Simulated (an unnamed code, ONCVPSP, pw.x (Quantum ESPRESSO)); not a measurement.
# From atom to crystal: ONCV potential for Au

```
Element                 : Au (Z = 79)
Generator               : ONCVPSP 4.0.1
Type                    : optimised norm-conserving Vanderbilt (ONCV)
Functional              : LDA (Perdew-Wang 92)
Relativity              : scalar-relativistic
Frozen core             : [Kr] 4d10 4f14
Valence charge          : 19
Reference configuration : 5s2 5p6 5d10 6s1
Partial waves           : 5s+6s: rc 1.80 bohr, ncon 4, nbas 8, qcut 5.1 1/bohr, 2 projectors; 5p: rc 1.40 bohr, ncon 4, nbas 8, qcut 7.6 1/bohr, 1 projector; 5d: rc 1.70 bohr, ncon 5, nbas 10, qcut 10.6 1/bohr, 2 projectors, debl 0.7 Ha
Local potential         : polynomial inside 1.05 bohr (lpopt 5, dvloc0 0 Ha)
Core correction         : Teter function, fcfact 4.25, rcfact 1.1
```

Atomic tests: cutoffs needed: 25 Ha and 63 Ha (the cutoffs (Ha) at which the residual kinetic energy of the hardest occupied pseudo-wave falls to 1 and 0.1 mHa per electron); ghost test: no bound ghost flagged; GHOST(+) flagged for s at 53.1 eV; largest excitation error: -846 meV (all-electron minus pseudo) for 5s1 5p6 5d10 6s1, out of 4 test configurations.

Crystal test: bcc Au in pw.x 7.5, no spin, 14³ k-points, Fermi–Dirac smearing 0.01 Ry, cutoffs 150/600 Ry. The reference is all-electron LAPW (unnamed code) with the same functional, mesh and smearing; V0 and B0 come from Birch–Murnaghan fits to the pressures at five volumes. Errors are pseudo minus all-electron; Δ is the rms difference of the E(V) curves that follow from these fits, minima aligned, over ±6 % about the mean V0. Mesh and smearing are coarse, so the numbers serve the comparison and aren't converged zero-temperature values; the lattice is a test structure that the element need not adopt.

All-electron: a0 = 3.214 Å (V0 = 16.60 Å³/atom), B0 = 191.7 GPa.

How far does the potential miss the all-electron equation of state?

mean pressure error (GPa): -6.34; a0 (Å): 3.179; a0 error (%): -1.09; B0 error (%): +9.9; Δ (meV/atom): 23.6. This is a poor potential for the solid.

```
V (Å³/atom)  P all-electron (GPa)  P pseudo (GPa)
     15.767                 11.43            4.10
     16.182                  5.24           -1.55
     16.597                  0.01           -6.28
     17.012                 -4.39          -10.25
     17.427                 -8.11          -13.55
```

At the middle volume, how do free energy and pressure move when the wave cutoff is lowered (ecutrho kept at four times it)?

| cutoff (Ry) | shift of F (meV/atom) | shift of P (GPa) |
| --- | --- | --- |
| 68 | +65.0 | -0.82 |
| 90 | +17.4 | -0.48 |
| 120 | +7.7 | -0.25 |

The run at the middle volume (104 k-points, 16 iterations) took about 1.8 min on one core of a shared host (Intel(R) Xeon(R) 6975P-C, 192 threads, 1512 GiB, load 85).
